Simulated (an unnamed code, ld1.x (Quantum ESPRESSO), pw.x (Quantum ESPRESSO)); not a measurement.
## tellurium: does the RRKJ potential hold in the solid?

* Element: Te
* Generator: ld1.x (Quantum ESPRESSO) 7.5
* Type: norm-conserving RRKJ (Kleinman–Bylander form)
* Functional: LDA (PW92)
* Relativity: scalar-relativistic
* Frozen core: [Kr]
* Valence charge: 16
* Reference configuration: 4d10 5s2 5p4
* Partial waves: 5p (bound): rc 1.65 bohr; 4d (bound): rc 1.45 bohr; 5s (bound): rc 2.04 bohr
* Local potential: the s channel
* Core correction: none
* rho0: 0.001

Atomic tests: cutoffs needed: 80 Ry and 110 Ry (the cutoffs (Ry, on a coarse ladder) from which the occupation-weighted sum of valence levels, in a spherical-Bessel basis at the reference potential, stays within 10 and 1 mRy of its value at 400 Ry); ghost test: ghost state, extra bound levels that the all-electron valence spectrum of the same l lacks: p at -1375225.8 eV; a true bound ghost makes a file unfit for plane-wave use (spherical-Bessel basis up to 400 Ry, 20 bohr box); largest excitation error: -244 meV (all-electron minus pseudo) for 4d9 5s2 5p5, out of 7 test configurations.

Crystal test: fcc Te in pw.x 7.5, no spin, 12³ k-points, Fermi–Dirac smearing 0.01 Ry, cutoffs 135/540 Ry. The lattice is a test structure that the element need not adopt, and mesh and smearing are coarse.

pw.x input:

```
&control
  calculation='scf', prefix='x', pseudo_dir='./', outdir='./tmp', tstress=.true., disk_io='none'
/
&system
  ibrav=0, nat=1, ntyp=1, ecutwfc=135, ecutrho=540, nbnd=16,
  occupations='smearing', smearing='fd', degauss=0.01
/
&electrons
  conv_thr=1e-09, mixing_beta=0.4, electron_maxstep=70
/
ATOMIC_SPECIES
Te 1.0 Te.UPF
CELL_PARAMETERS angstrom
  0.00000000 2.36285396 2.36285396
  2.36285396 0.00000000 2.36285396
  2.36285396 2.36285396 0.00000000
ATOMIC_POSITIONS crystal
Te 0.0000 0.0000 0.0000
K_POINTS automatic
12 12 12 0 0 0
```

```bash
pw.x < Te.scf.in > Te.scf.out
```

Question: How does the run end?

Answer: Failed (cdiaghg: S matrix not positive definite). Note: ghost state, extra bound levels that the all-electron valence spectrum of the same l lacks: p at -1375225.8 eV. A true bound ghost makes a file unfit for plane-wave use. The log shows:

```
     unit-cell volume          =     178.0481 (a.u.)^3
     number of electrons       =        16.00
     number of Kohn-Sham states=           16
     kinetic-energy cutoff     =     135.0000  Ry
     charge density cutoff     =     540.0000  Ry
     scf convergence threshold =      1.0E-09
     Exchange-correlation= PW
     number of k points=    72  Fermi-Dirac smearing, width (Ry)=  0.0100
     iteration #  1     ecut=   135.00 Ry     beta= 0.40
     c_bands:  1 eigenvalues not converged
     c_bands:  1 eigenvalues not converged
     c_bands:  1 eigenvalues not converged
     c_bands:  1 eigenvalues not converged
     [... 1 repeated lines left out ...]
     total energy              = -530909.94494522 Ry
     estimated scf accuracy    <      32.05529671 Ry
     iteration #  2     ecut=   135.00 Ry     beta= 0.40
     total energy              = -530911.08883391 Ry
     estimated scf accuracy    <       2.65760984 Ry
     iteration #  3     ecut=   135.00 Ry     beta= 0.40
     total energy              = -530910.65293495 Ry
     estimated scf accuracy    <       1.21089956 Ry
     iteration #  4     ecut=   135.00 Ry     beta= 0.40
     total energy              = -530910.35153889 Ry
     estimated scf accuracy    <       6.85409016 Ry
     [... 23 iterations left out ...]
     iteration # 28     ecut=   135.00 Ry     beta= 0.40
     total energy              = -530911.11140657 Ry
     estimated scf accuracy    <       0.00000014 Ry
     iteration # 29     ecut=   135.00 Ry     beta= 0.40
     total energy              = -530911.11140666 Ry
     estimated scf accuracy    <       0.00000021 Ry
     iteration # 30     ecut=   135.00 Ry     beta= 0.40
     total energy              = -530911.11140670 Ry
     estimated scf accuracy    <          5.5E-09 Ry
     iteration # 31     ecut=   135.00 Ry     beta= 0.40
     [... 2 repeated lines left out ...]
     Error in routine cdiaghg (44):
     S matrix not positive definite
```
